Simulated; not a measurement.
All numbers below come from DFT PBE, scalar-relativistic, plane waves, PAW. Settings: cutoff 420 eV, Γ-centred meshes spaced at most about 0.3 Å⁻¹ (2π included), Gaussian smearing. No spin polarisation.

These are static total energies at zero pressure.

Question: Which of these relaxed structures of Hg₂H₃F is the lowest in energy?
1.

```
Hg H F
1.0
     4.65972    0.00000    0.00000
     0.00000    3.40299    3.73315
     0.00000   -3.40299    3.73315
Hg H F
2 3 1
Direct
  0.00000 0.01508 0.01508
  0.50000 0.50825 0.50825
  0.00000 0.22788 0.22788
  0.50000 0.74730 0.25852
  0.50000 0.25852 0.74730
  0.00000 0.74296 0.74296
```

2.

```
Hg H F
1.0
     4.19548    0.00000    0.00000
     0.00000    4.19548    0.00000
     0.00000    0.00000    7.62640
Hg H F
2 3 1
Direct
  0.00000 0.00000 0.01016
  0.50000 0.50000 0.23299
  0.50000 0.50000 0.66035
  0.50000 0.50000 0.75900
  0.00000 0.00000 0.66758
  0.00000 0.00000 0.54392
```

Answer: 2. The other, cell 1, lies 268 meV/atom higher. Forms: cell 2 P4mm; cell 1 Amm2. Counting H or Hg atoms around F (for each partner element, those within 1.25 times its shortest distance or 1.15 times the sum of covalent radii, where it is the nearest in units of that sum or under 1.3): cell 2 has F 1; cell 1 has F 1. Cell 2 holds H–H pairs as short as in free H₂ molecules (shortest 0.75 Å); in cell 1 the shortest H–H distance is 3.33 Å. Both come from invented guesses.

Weakly bound directions are ill-defined at this level, which has no dispersion term (P4mm, Amm2), and this can change margins and order among such cells. These runs have no spin–orbit coupling, which can matter for Hg. With hydrogen, zero-point motion can shift such differences by 10 meV/atom or more. Cells relaxed within their symmetry can be saddle points. Some candidate types were left out of the draw beforehand, so a known form may be missing.
